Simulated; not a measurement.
The calculation used an electronic-structure code, DFT PBE, scalar-relativistic, plane waves, PAW, and for the lanthanide a 4f-in-core norm-conserving potential. All cells share a 660 eV cutoff and Γ-centred k meshes spaced at most about 0.3 Å⁻¹ (about 0.25 or finer for metals, 2π included). No spin polarisation.

Temperature and zero-point effects are left out.

Two relaxed structures of PrW2I2:

A. Space group R-3m (No. 166), trigonal, a = 3.621 Å, c = 34.618 Å. Pr is surrounded by 6 I at 3.25 Å and 6 Pr at 3.62 Å; W is surrounded by 3 W at 2.53 Å and 3 I at 3.31 Å; I has 3 Pr at 3.25 Å, 3 W at 3.31 Å and 6 I at 3.62 Å.

B. Space group I4/mmm (No. 139), tetragonal, a = 3.641 Å, c = 25.293 Å. Pr is surrounded by 8 I at 3.26 Å and 4 Pr at 3.64 Å; W is surrounded by 4 W at 2.57 Å; I is surrounded by 4 Pr at 3.26 Å, 4 I at 3.64 Å and 1 I at 3.99 Å.

Task: Which is lower in energy, and by how much?

Result: A is lower, by 0.30 eV/atom. A has space group R-3m (No. 166), 26.2 Å³/atom and no gap on its mesh; B has space group I4/mmm (No. 139), 33.5 Å³/atom and no gap. Counting I atoms around Pr and W (those within 1.25 times the shortest such distance or 1.15 times the sum of covalent radii, 1.27 where that leaves under three; the shortest distance is added where it exceeds 1.18 times the sum of covalent radii), A has Pr 6, W 3 and B has Pr 8, W 4 from 4.7 Å. Even the lower one lies +0.25 eV/atom against the reference forms of the elements (uncorrected), so neither is stable at this level. Both come from invented guesses. The lowest form computed isn't among them: it has space group R3m (No. 160), 33.0 Å³/atom and lies 116 meV/atom below the best shown.

No dispersion correction is applied, so the spacing and binding between layers, chains or molecules are poorly described (I4/mmm), and this can change margins and order among such cells. Spin–orbit coupling, which can matter for I and W, is left out. In R-3m, I4/mmm an odd number of valence electrons (the lanthanide is held trivalent, its 4f shell in the core) allows no gap without spin; another valence of the lanthanide, a larger cell or a magnetic state could open one. A magnetic state wasn't ruled out in cells without spin, among them R-3m, I4/mmm. Cells relaxed within their symmetry can be saddle points. Some types were kept out of the candidates beforehand, so the set may lack a known form.

The lanthanide is trivalent by construction, without f bands, f moments or other valences.
